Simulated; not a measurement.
## Ge2Pt at a changed volume: Electric field gradients

The cell is a COD entry, relaxed with PBE at fixed cell and then changed (volume scaled by 0.96, ions relaxed).

Space group Pnnm (No. 58); a = 5.7009, b = 6.1132, c = 2.8746 Å.

```
site  Wyckoff  site symmetry       x       y       z
  Ge       4g            ..m  0.1644  0.6279  0.0000
  Pt       2a          ..2/m  0.0000  0.0000  0.0000
```

One atom of each set is listed.

Computed with an electronic-structure code: DFT, PBE, plane waves and PAW, scalar-relativistic, 420 eV cutoff, Γ-centred 8×8×16 k-points, Fermi–Dirac smearing 0.05 eV.

V_zz is the principal component of the electric field gradient with the largest magnitude, η = (V_xx − V_yy)/V_zz and C_Q = eQV_zz/h. ν_Q = 3|C_Q|/[2I(2I − 1)].

⁷³Ge: I = 9/2, Q = -196.0 mb. Nuclear quadrupole moments: year-2017 set (Pyykkö).

Q: Which values are expected at the nuclei?

A: 

```
site  atoms                               first shell  C_Q (MHz)     η  ν_Q (MHz)
  Ge      4  3 Ge at 2.44–2.87 Å, 3 Pt at 2.46–2.52 Å      -48.9  0.50       2.04
```

Pt has no stable isotope with a ground-state quadrupole moment in the table, so these sites are left out.

The run finds no gap above 0.1 eV (a metal, or nearly one), so the gradients can move by 10 % or more with the k-mesh. Without spin–orbit coupling the gradients at and beside Pt can be off by some per cent, at some sites by more. At this changed cell the PBE pressure is 13 GPa.

The relaxation (3 steps) took 48 s of wall time (48 s of CPU time) and 1.3 GiB at its peak, on 1 thread of AMD EPYC 9R45 (Zen 5) (x86_64; 16 cores open to the job, memory cap 3.0 GiB, no GPU), a shared host with a load of 0.2 a core.
